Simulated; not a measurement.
# Hf4S8F: the cost of one run

Method: DFT PBE+D3(BJ), scalar-relativistic, plane waves, PAW.

11 further runs of the same task are left out: 1 that didn't finish, 10 set aside as unsound or not needed.

### 1 The structure to begin with

The structure is trigonal, space group P-3m1 (No. 164). Conventional cell: a = 3.640 Å, b = 3.640 Å, c = 6.056 Å, α = 90.00°, β = 90.00°, γ = 120.00°. Hf (site symmetry -3m) has 6 S at 2.54 Å as nearest neighbours. S (site symmetry 3m) is surrounded by 3 Hf at 2.54 Å.

As a file:

```
CELL_PARAMETERS angstrom
3.63966 0.00000 0.00000
-1.81983 3.15204 0.00000
0.00000 0.00000 6.05556
ATOMIC_POSITIONS crystal
Hf 0.00000 0.00000 0.00000
S 0.66667 0.33333 0.76395
S 0.33333 0.66667 0.23605
```

The structure comes from the Materials Project (structure only).

### 5 The grid

Atoms count from 1 in the order of the input.

A guest moved over a lattice plane through the rigid host; the plane is (1 0 1) of the conventional cell, through Hf1.

First coordinate, place of F13 along a1: 12 values from 0.000 to 0.917, periodic. Second coordinate, place of F13 along a2: 12 values from 0.000 to 0.917, periodic.

Nothing else is relaxed (host rigid, guest held in the plane). Points are written as (first, second).

The two vectors of the plane (Å): (-1.803, -3.123, 5.770); (1.803, -3.123, 0.000).

(The set-up runs are not shown.)

### 6 Point (0/12, 6/12) of the map's two axes

input.yaml

```yaml
crystal:
  lattice:
    - [-3.6063452515, 0.0, 5.7701083843]
    - [-3.6063452515, 0.0, -5.7701083843]
    - [3.6063452515, -6.2463732052, 0.0]
  atoms:
    - { symbol: Hf, position: [0.0, 0.0, 0.5] }
    - { symbol: Hf, position: [0.0, 0.0, 1.0] }
    - { symbol: Hf, position: [0.5, 0.5, 0.5] }
    - { symbol: Hf, position: [0.5, 0.5, 1.0] }
    - { symbol: S, position: [0.5404901793, 0.792843154, 0.3333333333] }
    - { symbol: S, position: [0.5404901793, 0.792843154, 0.8333333333] }
    - { symbol: S, position: [0.0404901793, 0.292843154, 0.3333333333] }
    - { symbol: S, position: [0.0404901793, 0.292843154, 0.8333333333] }
    - { symbol: S, position: [0.4595098207, 0.207156846, 0.1666666667] }
    - { symbol: S, position: [0.4595098207, 0.207156846, 0.6666666667] }
    - { symbol: S, position: [0.9595098207, 0.707156846, 0.1666666667] }
    - { symbol: S, position: [0.9595098207, 0.707156846, 0.6666666667] }
    - { symbol: F, position: [0.0, 0.0, 0.75] }
total_charge: -1
basis:
  ecutwfc: 420
kpoints:
  mp_grid: { grid: [4, 4, 4] }
hamiltonian:
  xc: pbe
  dispersion: d3bj
scf:
  occupations: { method: gaussian, width: 0.05 }
output:
  forces: true
  stress: true
  eigenvalues: true
```

Launch:

```sh
$ dft run input.yaml --threads 4 --pin off --max-ram 8192MiB --backend cpu --events-out ev --progress --plain --runs-dir out
```

**Question.** How long does this run take on 4 threads of AMD EPYC 9R45 (Zen 5), shared host, and how much memory does it need?

About 8.6 s, with a peak of 1.3 GiB.
